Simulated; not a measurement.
Single points with PBE, PAW, spin-restricted, at the geometries given.

Problem. Which of them gave these results: no gap, pressure 6.5 GPa, largest force 0.00 eV/Å, largest positive Bader charge +1.68 e?
A.
HfSiSe (420 eV, 9×9×4 mesh on the cell that ran, as a rule the primitive one, fermi-dirac 0.1 eV)
```
Se Si Hf
1.0
     3.67976    0.00000    0.00000
     0.00000    3.67976    0.00000
     0.00000    0.00000    8.17725
Se Si Hf
2 2 2
Cartesian
  0.0000 1.8399 5.0535
  1.8399 0.0000 3.1237
  0.0000 0.0000 0.0000
  1.8399 1.8399 0.0000
  0.0000 1.8399 2.1833
  1.8399 0.0000 5.9939
```
B.
ThAs (420 eV, 10×10×10 mesh on the cell that ran, as a rule the primitive one, fermi-dirac 0.1 eV)
```cif
data_structure
_symmetry_space_group_name_H-M 'Fm-3m'
_symmetry_Int_Tables_number 225
_cell_length_a 5.8972
_cell_length_b 5.8972
_cell_length_c 5.8972
_cell_angle_alpha 90.000
_cell_angle_beta 90.000
_cell_angle_gamma 90.000
_cell_volume 205.09
loop_
_atom_site_label
_atom_site_type_symbol
_atom_site_symmetry_multiplicity
_atom_site_Wyckoff_symbol
_atom_site_fract_x
_atom_site_fract_y
_atom_site_fract_z
_atom_site_occupancy
Th1 Th 4 a 0.00000 0.00000 0.00000 1
As1 As 4 b 0.50000 0.00000 0.00000 1
```
C.
LaAgSn (420 eV, 6×6×3 mesh on the cell that ran, as a rule the primitive one, fermi-dirac 0.0162 eV)
Space group P6_3mc (No. 186). a = 4.786 Å, b = 4.786 Å, c = 8.290 Å, α = 90.00°, β = 90.00°, γ = 120.00°
```json
{"atom": "Sn", "site": "2b", "symmetry": "3m.", "x": "0.3333", "y": "0.6667", "z": "0.9582"}
{"atom": "Ag", "site": "2b", "symmetry": "3m.", "x": "0.3333", "y": "0.6667", "z": "0.5014"}
{"atom": "La", "site": "2a", "symmetry": "3m.", "x": "0.0000", "y": "0.0000", "z": "0.7500"}
```

Solution. B. The others gave LaAgSn: no gap, 0.5 GPa; HfSiSe: no gap, -2.0 GPa.

Origins: LaAgSn, a known structure type with other elements, at an estimated volume; ThAs, a known structure type with other elements, at an estimated volume; HfSiSe, a known structure type with other elements, at an estimated volume. Caveats for one or more cells: many states at the Fermi level without spin polarisation, so a magnetic state may lie lower.

Cost: 3 timed runs behind this (inputs of 2 to 6 atoms) needed 11 to 51 s of wall time each, on one thread (processor not recorded). The program was a development build.
